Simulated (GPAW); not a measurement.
# ZrB (Pmm2) in GPAW: notebook, part 2 of 2

GPAW 26.7.0. The steps go on from the part before.

### Step 3. Band structure, SCAN

Contents of run.py:

```python
from ase import Atoms
from ase.dft.bandgap import bandgap
from ase.io import write
from ase.units import GPa
from gpaw import GPAW, PW

atoms = Atoms(['Zr', 'B'],
              cell=[[3.30628789, 0.0, 0.0],
                    [0.0, 3.35484189, 0.0],
                    [0.0, 0.0, 2.94334259]],
              scaled_positions=[[0.0, 0.5, 0.14302014],
                                [0.5, 0.0, 0.76846692]],
              pbc=True)

calc = GPAW(mode=PW(800),
            xc='MGGA_X_SCAN+MGGA_C_SCAN',
            kpts={'size': (7, 7, 8), 'gamma': True},
            occupations={'name': 'fermi-dirac', 'width': 0.05},
            nbands=17,
            convergence={'density': 1e-05, 'energy': 1e-05},
            maxiter=150,
            txt='gpaw.txt')
atoms.calc = calc
energy = atoms.get_potential_energy()
forces = atoms.get_forces()
stress = atoms.get_stress()
calc.write('gs.gpw')
write('result.traj', atoms)
print(f'Energy: {energy:.6f} eV')
print('Forces (eV/A):')
print(forces.round(4))
print('Stress (GPa):', (stress / GPa).round(3))
print('Fermi level:', round(calc.get_fermi_level(), 4), 'eV')
print(f'Gap: {bandgap(calc)[0]:.4f} eV, direct: {bandgap(calc, direct=True)[0]:.4f} eV')

path = atoms.cell.bandpath('GXSYGZURTZ,YT,UX,SR', npoints=100, eps=1e-4)
bs_calc = calc.fixed_density(kpts=path, symmetry='off', nbands=27,
                             convergence={'bands': 'CBM+6.0', 'eigenstates': 1e-6}, txt='bands.txt')
bs = bs_calc.band_structure()
bs.write('bs.json')
print(f'Gap on the path: {bandgap(bs_calc)[0]:.4f} eV')
```

Potentials or basis: GPAW PAW data sets (gpaw-data 1.2.1), pw.

Started as:

```bash
$ OMP_NUM_THREADS=1 python run.py
```

gpaw.txt:

```text
__  _  _
 | _ |_)|_||  |
 |__||  | ||/\| - 26.7.0

Input parameters:
  mode=PW(ecut=800.0),
  convergence={'density': 1e-05, 'energy': 1e-05},
  kpts=MonkhorstPack(size=(7, 7, 8), gamma=True),
  maxiter=150,
  nbands=17,
  occupations=Occupations(name='fermi-dirac', width=0.05),
  xc=XC(name='MGGA_X_SCAN+MGGA_C_SCAN')

Diagonalizing LCAO Hamiltonian
Converting LCAO to pw mode
   .-------.
  /|       |
 * |       |
 | | B     |
 |Zr-------.
 |/       /
 *-------*

Atoms  # Å, Bohr magnetons
|   | symbol |        x |        y |        z |    initial magnetic moments |
|---|--------|----------|----------|----------|-----------------------------|
| 0 |     Zr | 0.000000 | 1.677421 | 0.420957 | ( 0.0000,  0.0000,  0.0000) |
| 1 |      B | 1.653144 | 0.000000 | 2.261861 | ( 0.0000,  0.0000,  0.0000) |

Unit cell  # Å
| periodic |        x |        y |        z |  lengths |    angles |
|----------|----------|----------|----------|----------|-----------|
|      yes | 3.306288 | 0.000000 | 0.000000 | 3.306288 | 90.000000 |
|      yes | 0.000000 | 3.354842 | 0.000000 | 3.354842 | 90.000000 |
|      yes | 0.000000 | 0.000000 | 2.943343 | 2.943343 | 90.000000 |

Number of symmetries: 4
Symmetry operations  # r_c * U_cc + t_c -> r_c
|   | kind |            matrix            |
|---|------|------------------------------|
| 0 |  E   |  1, 0, 0,  0, 1, 0,  0, 0, 1 |
| 1 |  σ   |  1, 0, 0,  0,-1, 0,  0, 0, 1 |
| 2 |  σ   | -1, 0, 0,  0, 1, 0,  0, 0, 1 |
| 3 |  C2  | -1, 0, 0,  0,-1, 0,  0, 0, 1 |

BZ-sampling:
  Number of BZ points: 392
  Number of IBZ points: 80

  Monkhorst-Pack size: [7, 7, 8]
  Monkhorst-Pack shift: [0.0, 0.0, 0.0625]

K-points  # in reciprocal-cell coordinates
|     |                                coordinates |     weight |
|-----|--------------------------------------------|------------|
|   0 | (  0.00000000,   0.00000000,   0.00000000) | 0.00255102 |
|   1 | (  0.00000000,   0.00000000,   0.12500000) | 0.00510204 |
|   2 | (  0.00000000,   0.00000000,   0.25000000) | 0.00510204 |
|   3 | (  0.00000000,   0.00000000,   0.37500000) | 0.00510204 |
|   4 | (  0.00000000,   0.00000000,   0.50000000) | 0.00255102 |
|   5 | (  0.00000000,   0.14285714,   0.00000000) | 0.00510204 |
|   6 | (  0.00000000,   0.14285714,   0.12500000) | 0.01020408 |
|   7 | (  0.00000000,   0.14285714,   0.25000000) | 0.01020408 |
|   8 | (  0.00000000,   0.14285714,   0.37500000) | 0.01020408 |
|   9 | (  0.00000000,   0.14285714,   0.50000000) | 0.00510204 |
| ... |                                            |            |
|  79 | (  0.42857143,   0.42857143,   0.50000000) | 0.01020408 |

Plane wave coefficients: 1694
Cutoff: 800.0 eV

Spin-components: 1 (collinear spins)
Bands:           17
Projectors:      11
Spin-degeneracy: 2
Datatype:        complex128

Parallelization:
  kpt:    1
  domain: 1
  band:   1

Density:
  Valence electrons: 15.0
  Components: 1
  Grid points: [24 24 20]
  Charge: 0.0  # |e|

Potential:
  Grid points: [24 24 20]

species:
  Zr:
    name:    Zirconium
    Z:       40.0
    valence: 12
    core:    28
    charge:  0.0  # [|e|]
    compensation charges:
      type: gauss
      rc: 0.40  # [Å]
      lmax: 2
    cutoffs:
      filter: 2.39  # [Å]
      core: 1.59  # [Å]
    projectors
    | kind |    occ | energy [eV] | rcut [Å] |
    |------|--------|-------------|----------|
    |   4s |  2.000 |     -54.478 |    1.323 |
    |   5s |  2.000 |      -4.438 |    1.323 |
    |   4p |  6.000 |     -32.467 |    1.334 |
    |   5p |  0.000 |      -1.470 |    1.334 |
    |   4d |  2.000 |      -3.600 |    1.244 |
    |    d |        |      23.611 |    1.244 |

    Using partial waves for Zr as LCAO basis

  B:
    name:    Boron
    Z:       5.0
    valence: 3
    core:    2
    charge:  0.0  # [|e|]
    compensation charges:
      type: gauss
      rc: 0.20  # [Å]
      lmax: 2
    cutoffs:
      filter: 1.14  # [Å]
      core: 1.38  # [Å]
    projectors
    | kind |    occ | energy [eV] | rcut [Å] |
    |------|--------|-------------|----------|
    |   2s |  2.000 |      -9.443 |    0.635 |
    |   2p |  1.000 |      -3.606 |    0.635 |
    |    s |        |      17.768 |    0.635 |
    |    p |        |      23.605 |    0.635 |
    |    d |        |       0.000 |    0.635 |

    Using partial waves for B as LCAO basis

Reference energy: -98563.060802  # eV

eigensolver:
  PPCG
  Converge bands: occupied
  niter=2

density mixing:
  MSR1-Mixer
  Pratt-step length: 0.05
  Maximum mixing coefficient: 0.75
  Old densities: 10
  SVD Regularization: 0.005
  Good broyden scale: 1.0
  Trust region scale: 1.0
  Backstep threshold: 4.0
  History deletion threshold: 6.0
  Fourier metric: weight=20.0, sigma=0.015

occupation numbers:
  Fermi-Dirac:
    width: 0.0500  # eV

poisson solver:
  ecut: 6400.0  # eV

xc functional:
  name: MGGA_X_SCAN+MGGA_C_SCAN with 2 nearest neighbor stencil

convergence criteria:
- Maximum integral of absolute [dens]ity change: 1e-05 electrons / valence electron
- Maximum [total energy] change in last 3 cyles: 1e-05 eV / valence electron
- Maximum integral of absolute [eigenst]ate change: 4e-08 eV^2 / valence electron
maximum number of iterations: 150

SCF iterations
|iter     | |      energy | eigst |  dens |
|---------|-|-------------|-------|-------|
|iter:   1| |  -37.967318 | +0.16 |       |
|iter:   2| |  -33.952898 | -0.84 | -1.03 |
|iter:   3| |  -33.730210 | -1.11 | -1.08 |
|iter:   4| |  -33.732183 | -1.31 | -1.52 |
|iter:   5| |  -33.754618 | -1.90 | -1.74 |
|iter:   6| |  -33.758479 | -2.74 | -2.29 |
|iter:   7| |  -33.759299 | -3.35 | -2.65 |
|iter:   8| |  -33.759371 | -4.70 | -3.28 |
|iter:   9| |  -33.759367c| -5.53 | -3.74 |
|iter:  10| |  -33.759374c| -6.34 | -4.18 |
|iter:  11| |  -33.759372c| -6.87 | -4.50 |
|iter:  12| |  -33.759373c| -7.59c| -5.28c|

Converged in 12 steps
Energy contributions relative to reference atoms: (reference = -98563.060802)

Energy contributions:
  Kinetic:          -2.458905
  Coulomb:           0.310440
  Zero:              0.245847
  External:          0.000000
  Xc:              -31.850170
  Entropy:          -0.013170
  Spinorbit:         0.000000
  ----------------------------
  Free energy:     -33.765957
  Extrapolated:    -33.759373

dipole moment: (-12.054321, -5.177185, -4.939846)  # |e|*Ang

Fermi level: 8.285
Eigenvalues  # (at kpt = [0.000, 0.000, 0.000])
| band index |      eig [eV] | occ [0-2] |
|------------|---------------|-----------|
|          0 |       -42.272 |     2.000 |
|          1 |       -19.383 |     2.000 |
|          2 |       -19.367 |     2.000 |
|          3 |       -18.908 |     2.000 |
|          4 |        -1.068 |     2.000 |
|          5 |         6.477 |     2.000 |
|          6 |         7.080 |     2.000 |
|          7 |         9.857 |     0.000 |
|          8 |        10.081 |     0.000 |
|          9 |        11.787 |     0.000 |
|         10 |        13.338 |     0.000 |
|         11 |        13.356 |     0.000 |
|         12 |        13.427 |     0.000 |
|         13 |        16.803 |     0.000 |
|         14 |        21.228 |     0.000 |
|        ... |               |           |
|         16 |        25.231 |     0.000 |

No gap
No difference between direct/indirect transitions

Forces  # eV/Ang
|       x |       y |        z |
|---------|---------|----------|
| 0.00000 | 0.00000 |  0.11270 |  # Zr   0
| 0.00000 | 0.00000 | -0.10916 |  # B    1

Stress tensor  # eV/Ang^3
|        x |        y |        z |
|----------|----------|----------|
| 0.099133 | 0.000000 | 0.000000 |
| 0.000000 | 0.095745 | 0.000000 |
| 0.000000 | 0.000000 | 0.120681 |

# Writing to gs.gpw (mode='')
```

stdout:

```text
Energy: -33.759373 eV
Forces (eV/A):
[[ 0.      0.      0.1127]
 [ 0.      0.     -0.1092]]
Stress (GPa): [15.883 15.34  19.335  0.     0.     0.   ]
Fermi level: 8.2846 eV
Gap: 0.0000 eV, direct: 0.0000 eV
Gap on the path: 0.0000 eV
```

bands.txt:

```text
Diagonalizing LCAO Hamiltonian
Converting LCAO to pw mode
convergence criteria:
- Maximum integral of absolute [eigenst]ate change: 1e-06 eV^2 / valence electron
maximum number of iterations: 150

SCF iterations
|iter     | |      energy | eigst |  dens |
|---------|-|-------------|-------|-------|
[... 106 lines left out ...]
         [0.5       , 0.11111111, 0.5       ],
         [0.5       , 0.16666667, 0.5       ],
         [0.5       , 0.22222222, 0.5       ],
         [0.5       , 0.27777778, 0.5       ],
         [0.5       , 0.33333333, 0.5       ],
         [0.5       , 0.38888889, 0.5       ],
         [0.5       , 0.44444444, 0.5       ],
         [0.5       , 0.5       , 0.5       ]])),
  maxiter=150,
  nbands=27,
  occupations=Occupations(name='fermi-dirac', width=0.05),
  symmetry=Symmetry(point_group=False, time_reversal=False),
  xc=XC(name='MGGA_X_SCAN+MGGA_C_SCAN')
```

Results:

```
Free energy             : -33.7660 eV
Pressure                : -16.9 GPa
Largest force           : 0.113 eV/Å
Band gap along the path : none (metal or under the smearing width)
```

Forces in eV/Å, atoms in the order of the input:
```
Zr   0.000  0.000  0.113
B    0.000  0.000 -0.109
```

Levels at the corners of the path, in eV from the Fermi level:
```
point  band 4  band 5  band 6  band 7  band 8  band 9  band 10  band 11  band 12  band 13
    Γ  -27.19   -9.35   -1.81   -1.20    1.57    1.80     3.50     5.05     5.07     5.14
    X  -27.53   -6.09   -4.26   -0.45   -0.21    0.15     4.10     6.72     6.72     7.10
    S  -27.50   -6.15   -1.89   -1.63    0.69    0.95     1.58     4.50     4.73     6.01
    Y  -27.16   -6.73   -4.79   -1.08   -0.89    2.20     4.90     5.08     6.22     8.44
    Γ  -27.19   -9.35   -1.81   -1.20    1.57    1.80     3.50     5.05     5.07     5.14
    Z  -27.16   -6.82   -4.82   -0.95   -0.85    2.19     4.61     5.14     6.24     8.44
    U  -27.50   -6.22   -1.95   -1.65    0.58    1.15     1.71     4.65     4.89     5.82
    R  -27.83   -4.54   -3.59   -3.56   -2.37    5.38     5.42     5.54     6.52     7.72
    T  -27.13   -7.26   -1.83   -1.77   -1.21    3.61     3.68     4.45     5.21     7.25
    Z  -27.16   -6.82   -4.82   -0.95   -0.85    2.19     4.61     5.14     6.24     8.44
    Y  -27.16   -6.73   -4.79   -1.08   -0.89    2.20     4.90     5.08     6.22     8.44
    T  -27.13   -7.26   -1.83   -1.77   -1.21    3.61     3.68     4.45     5.21     7.25
    U  -27.50   -6.22   -1.95   -1.65    0.58    1.15     1.71     4.65     4.89     5.82
    X  -27.53   -6.09   -4.26   -0.45   -0.21    0.15     4.10     6.72     6.72     7.10
    S  -27.50   -6.15   -1.89   -1.63    0.69    0.95     1.58     4.50     4.73     6.01
    R  -27.83   -4.54   -3.59   -3.56   -2.37    5.38     5.42     5.54     6.52     7.72
```

Caveat: the PAW data sets were made with another functional, which shifts forces and pressure a little.

### Step 4. Band structure, LDA

Contents of run.py:

```python
from ase.dft.bandgap import bandgap
from ase.io import read, write
from ase.units import GPa
from gpaw import GPAW, PW

atoms = read('ZrB.xyz')

calc = GPAW(mode=PW(800),
            xc='LDA',
            kpts={'size': (8, 8, 9), 'gamma': True},
            occupations={'name': 'fermi-dirac', 'width': 0.05},
            nbands=17,
            convergence={'density': 1e-05, 'energy': 1e-05},
            maxiter=150,
            txt='gpaw.txt')
atoms.calc = calc
energy = atoms.get_potential_energy()
forces = atoms.get_forces()
stress = atoms.get_stress()
calc.write('gs.gpw')
write('result.traj', atoms)
print(f'Energy: {energy:.6f} eV')
print('Forces (eV/A):')
print(forces.round(4))
print('Stress (GPa):', (stress / GPa).round(3))
print('Fermi level:', round(calc.get_fermi_level(), 4), 'eV')
print(f'Gap: {bandgap(calc)[0]:.4f} eV, direct: {bandgap(calc, direct=True)[0]:.4f} eV')

path = atoms.cell.bandpath('GXSYGZURTZ,YT,UX,SR', npoints=80, eps=1e-4)
bs_calc = calc.fixed_density(kpts=path, symmetry='off', nbands=27,
                             convergence={'bands': 'CBM+6.0', 'eigenstates': 1e-6}, txt='bands.txt')
bs = bs_calc.band_structure()
bs.write('bs.json')
print(f'Gap on the path: {bandgap(bs_calc)[0]:.4f} eV')
```

Contents of ZrB.xyz:

```xyz
2
Lattice="3.3062878900 0.0000000000 0.0000000000 0.0000000000 3.3548418900 0.0000000000 0.0000000000 0.0000000000 2.9433425900" Properties=species:S:1:pos:R:3 pbc="T T T"
Zr     0.0000000000      1.6774209450      0.4209572693
B      1.6531439450      0.0000000000      2.2618614146
```

Potentials or basis: the program's PAW data sets (release 1.2.1) made for this functional, pw.

Started as:

```bash
$ OMP_NUM_THREADS=1 python run.py
```

The run converged. Its results:

```yaml
Free_energy: -15.0115 eV
Pressure: -22.7 GPa
Largest_force: 0.112 eV/Å
Band_gap_along_the_path: none (metal or under the smearing width)
```

Forces in eV/Å, atoms in the order of the input:
```
Zr   0.000  0.000  0.112
B    0.000  0.000 -0.112
```

Stress tensor (GPa, compression positive):
```
-22.58   0.00   0.00
  0.00 -21.57   0.00
  0.00   0.00 -23.95
```

Levels at the corners of the path, in eV from the Fermi level:
| point | band 4 | band 5 | band 6 | band 7 | band 8 | band 9 | band 10 | band 11 | band 12 | band 13 |
| --- | --- | --- | --- | --- | --- | --- | --- | --- | --- | --- |
| Γ | -26.15 | -8.73 | -1.66 | -1.36 | 1.48 | 1.67 | 3.21 | 4.51 | 4.55 | 4.63 |
| X | -26.44 | -5.56 | -4.10 | -0.61 | -0.41 | -0.10 | 3.79 | 6.18 | 6.19 | 6.70 |
| S | -26.41 | -5.73 | -1.77 | -1.58 | 0.53 | 0.82 | 1.23 | 4.11 | 4.40 | 5.68 |
| Y | -26.11 | -6.11 | -4.61 | -1.09 | -0.84 | 1.80 | 4.54 | 4.57 | 5.67 | 7.91 |
| Γ | -26.15 | -8.73 | -1.66 | -1.36 | 1.48 | 1.67 | 3.21 | 4.51 | 4.55 | 4.63 |
| Z | -26.12 | -6.20 | -4.64 | -0.89 | -0.89 | 1.80 | 4.24 | 4.62 | 5.69 | 7.90 |
| U | -26.41 | -5.79 | -1.83 | -1.60 | 0.44 | 1.00 | 1.33 | 4.26 | 4.54 | 5.47 |
| R | -26.73 | -4.17 | -3.52 | -3.49 | -2.20 | 4.98 | 5.02 | 5.17 | 6.22 | 7.40 |
| T | -26.09 | -6.70 | -1.68 | -1.61 | -1.11 | 3.13 | 3.21 | 3.96 | 4.84 | 6.81 |
| Z | -26.12 | -6.20 | -4.64 | -0.89 | -0.89 | 1.80 | 4.24 | 4.62 | 5.69 | 7.90 |
| Y | -26.11 | -6.11 | -4.61 | -1.09 | -0.84 | 1.80 | 4.54 | 4.57 | 5.67 | 7.91 |
| T | -26.09 | -6.70 | -1.68 | -1.61 | -1.11 | 3.13 | 3.21 | 3.96 | 4.84 | 6.81 |
| U | -26.41 | -5.79 | -1.83 | -1.60 | 0.44 | 1.00 | 1.33 | 4.26 | 4.54 | 5.47 |
| X | -26.44 | -5.56 | -4.10 | -0.61 | -0.41 | -0.10 | 3.79 | 6.18 | 6.19 | 6.70 |
| S | -26.41 | -5.73 | -1.77 | -1.58 | 0.53 | 0.82 | 1.23 | 4.11 | 4.40 | 5.68 |
| R | -26.73 | -4.17 | -3.52 | -3.49 | -2.20 | 4.98 | 5.02 | 5.17 | 6.22 | 7.40 |

### Step 5. Band structure, LDA, spin-orbit coupling, no magnetisation

run.py: that of step 4 with these lines changed.

```diff
@@ -1 +1,2 @@
+import numpy as np
 from ase.dft.bandgap import bandgap
@@ -4,2 +5,3 @@
 from gpaw import GPAW, PW
+from gpaw.spinorbit import soc_eigenstates
 
@@ -34 +36,7 @@
 print(f'Gap on the path: {bandgap(bs_calc)[0]:.4f} eV')
+
+soc = soc_eigenstates(bs_calc, theta=90, phi=45)
+np.savetxt('soc_bands.dat', soc.eigenvalues(), fmt='%.4f')
+mesh = soc_eigenstates('gs.gpw', theta=90, phi=45)
+np.savetxt('soc_mesh.dat', mesh.eigenvalues(), fmt='%.4f')
+print('Fermi level with spin-orbit coupling:', round(mesh.fermi_level, 4), 'eV')
```

ZrB.xyz is that of step 4.

Started as:

```bash
$ OMP_NUM_THREADS=1 python run.py
```

The run converged. Its results:

* Free energy: -15.0115 eV
* Pressure: -22.7 GPa
* Largest force: 0.112 eV/Å
* Band gap along the path: none (metal or under the smearing width)

Forces on the atoms (eV/Å):
```
Zr   0.000  0.000  0.112
B    0.000  0.000 -0.112
```

Stress tensor (GPa, compression positive):
```
-22.58   0.00   0.00
  0.00 -21.57   0.00
  0.00   0.00 -23.95
```

Levels at the corners of the path, in eV from the Fermi level:
```csv
point,band 12,band 13,band 14,band 15,band 16,band 17,band 18,band 19,band 20,band 21
Γ,-1.66,-1.36,-1.36,1.47,1.47,1.68,1.68,3.21,3.21,4.51
X,-4.10,-0.61,-0.61,-0.41,-0.41,-0.10,-0.10,3.79,3.79,6.15
S,-1.78,-1.57,-1.57,0.53,0.53,0.82,0.82,1.23,1.23,4.11
Y,-4.61,-1.09,-1.09,-0.84,-0.84,1.80,1.80,4.53,4.53,4.58
Γ,-1.66,-1.36,-1.36,1.47,1.47,1.68,1.68,3.21,3.21,4.51
Z,-4.64,-0.90,-0.90,-0.87,-0.87,1.80,1.80,4.24,4.24,4.62
U,-1.84,-1.59,-1.59,0.44,0.44,1.00,1.00,1.33,1.33,4.26
R,-3.53,-3.48,-3.48,-2.20,-2.20,4.87,4.87,5.12,5.12,5.18
T,-1.73,-1.55,-1.55,-1.11,-1.11,3.12,3.12,3.22,3.22,3.96
Z,-4.64,-0.90,-0.90,-0.87,-0.87,1.80,1.80,4.24,4.24,4.62
Y,-4.61,-1.09,-1.09,-0.84,-0.84,1.80,1.80,4.53,4.53,4.58
T,-1.73,-1.55,-1.55,-1.11,-1.11,3.12,3.12,3.22,3.22,3.96
U,-1.84,-1.59,-1.59,0.44,0.44,1.00,1.00,1.33,1.33,4.26
X,-4.10,-0.61,-0.61,-0.41,-0.41,-0.10,-0.10,3.79,3.79,6.15
S,-1.78,-1.57,-1.57,0.53,0.53,0.82,0.82,1.23,1.23,4.11
R,-3.53,-3.48,-3.48,-2.20,-2.20,4.87,4.87,5.12,5.12,5.18
```

Caveat: spin-orbit coupling was added after a scalar SCF, so levels and gaps hold it while energy, forces, pressure and moments don't; this program's spin-orbit splittings come out too wide for heavy elements.

### Step 6. Overview

| level | potentials or basis | spin | k mesh | older calculator (legacy_gpaw) | band points | spin axis theta (degrees) | spin axis phi (degrees) | soc after scf | pressure (GPa) | largest force (eV/Å) |
| --- | --- | --- | --- | --- | --- | --- | --- | --- | --- | --- |
| optB88-vdW | GPAW PAW data sets (gpaw-data 1.2.1), pw | off | 7 × 7 × 8 | yes | 100 | - | - | - | - | 0.12 |
| SCAN | GPAW PAW data sets (gpaw-data 1.2.1), pw | off | 7 × 7 × 8 | - | 100 | - | - | - | -16.9 | 0.11 |
| LDA | the program's PAW data sets (release 1.2.1) made for this functional, pw | off | 8 × 8 × 9 | - | 80 | - | - | - | -22.7 | 0.11 |
| LDA | the program's PAW data sets (release 1.2.1) made for this functional, pw | SOC, no magnetisation | 8 × 8 × 9 | - | 80 | 90 | 45 | second variation | -22.7 | 0.11 |

Alike in all rows: task band structure; cell as given; cutoff (eV) 800; smearing fermi-dirac 0.05 eV.

Caveats: the PAW data sets were made with another functional, which shifts forces and pressure a little (some runs); spin-orbit coupling was added after a scalar SCF, so levels and gaps hold it while energy, forces, pressure and moments don't (some runs); this program's spin-orbit splittings come out too wide for heavy elements (some runs).

Absolute energies hang on the potentials; compare differences alone.
